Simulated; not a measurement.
Calculated gradients around a point defect for PbSe with Ba replacing Pb

Defect: Ba replacing Pb, neutral cell, 54 atoms; a supercell of PbSe (rock salt type, Fm-3m) built from an entry of the Crystallography Open Database (COD), with the ions relaxed around the defect (PBE).

```cif
data_BaPb26Se27
_symmetry_space_group_name_H-M 'Fm-3m'
_symmetry_Int_Tables_number 225
_cell_length_a 18.3639
_cell_length_b 18.3639
_cell_length_c 18.3639
_cell_angle_alpha 90.000
_cell_angle_beta 90.000
_cell_angle_gamma 90.000
loop_
_atom_site_label
_atom_site_type_symbol
_atom_site_symmetry_multiplicity
_atom_site_Wyckoff_symbol
_atom_site_fract_x
_atom_site_fract_y
_atom_site_fract_z
Ba Ba 4 a 0.0000 0.0000 0.0000
Pb2 Pb 48 h 0.1672 0.1672 0.0000
Pb5 Pb 32 f 0.3333 0.1667 0.1667
Pb15 Pb 24 e 0.5000 0.5000 0.3347
Se28 Se 32 f 0.1668 0.1668 0.1668
Se30 Se 24 e 0.5000 0.5000 0.1717
Se32 Se 48 i 0.5000 0.3330 0.3330
Se41 Se 4 b 0.5000 0.5000 0.5000
```

One atom of each set is listed; the run and its k-mesh use a cell of 54 atoms with edges of 12.99, 12.99, 12.99 Å.

The numbers come from a DFT calculation (r2SCAN, plane waves and PAW, scalar-relativistic, 500 eV cutoff, Γ-centred 2×2×2 k-points, Fermi–Dirac smearing 0.01 eV).

V_zz is the principal component of the electric field gradient with the largest magnitude, η = (V_xx − V_yy)/V_zz and C_Q = eQV_zz/h.

Moments used: Q(137Ba) = 236.0 mb. A dash for C_Q marks nuclei without such a moment.

(1) List the sites by distance from the defect with their parameters.

Answers

(1) The run is not spin-polarised.

```json
{"site": "Ba", "atoms alike": "1", "distance (Å)": "0.00", "V_zz (10²¹ V/m²)": "0.00", "η": "–", "C_Q (MHz)": "0"}
{"site": "Se30", "atoms alike": "6", "distance (Å)": "3.15", "V_zz (10²¹ V/m²)": "-8.79", "η": "0.00", "C_Q (MHz)": "–"}
{"site": "Pb2", "atoms alike": "12", "distance (Å)": "4.34", "V_zz (10²¹ V/m²)": "-0.63", "η": "0.41", "C_Q (MHz)": "–"}
{"site": "Se28", "atoms alike": "8", "distance (Å)": "5.31", "V_zz (10²¹ V/m²)": "-0.062", "η": "0.00", "C_Q (MHz)": "–"}
{"site": "Pb15", "atoms alike": "6", "distance (Å)": "6.15", "V_zz (10²¹ V/m²)": "-3.43", "η": "0.00", "C_Q (MHz)": "–"}
{"site": "Se32", "atoms alike": "12", "distance (Å)": "6.84", "V_zz (10²¹ V/m²)": "-0.56", "η": "0.52", "C_Q (MHz)": "–"}
{"site": "Pb5", "atoms alike": "8", "distance (Å)": "7.50", "V_zz (10²¹ V/m²)": "-0.006", "η": "0.00", "C_Q (MHz)": "–"}
{"site": "Se41", "atoms alike": "1", "distance (Å)": "9.18", "V_zz (10²¹ V/m²)": "0.00", "η": "–", "C_Q (MHz)": "–"}
```

In the pure host every site is cubic and has no gradient, so all of these come from the defect and its images; values under about 0.05 can also be noise of the relaxation.

The impurity has 6 Se at 3.15 Å.

The defect repeats with the cell of 54 atoms, so it feels its images. Se32, Pb5 and Se41 lie about as near to a second image as to the first, so V_zz and η there (zeros too) aren't those beside a lone defect. The relaxation keeps the site symmetry m-3m of the start, so the impurity can't leave its site; a start off the site could end lower. Spin–orbit coupling is left out, which by the program's warning shifts gradients at and beside heavy atoms such as Pb by some per cent, and by up to a factor of two. With a gap of 0.7 eV on this mesh, small gradients can still move by 0.1 × 10²¹ V/m² or more as the k-mesh gets denser.

Hardware: 4 threads of Intel Xeon Platinum 8375C CPU @ 2.90GHz (Ice Lake) (x86_64; 16 cores open to the job, memory cap 10.0 GiB, no GPU), a shared host with a load of 0.5 a core. Wall time 2 min, CPU time 7 min, peak memory 7.8 GiB.
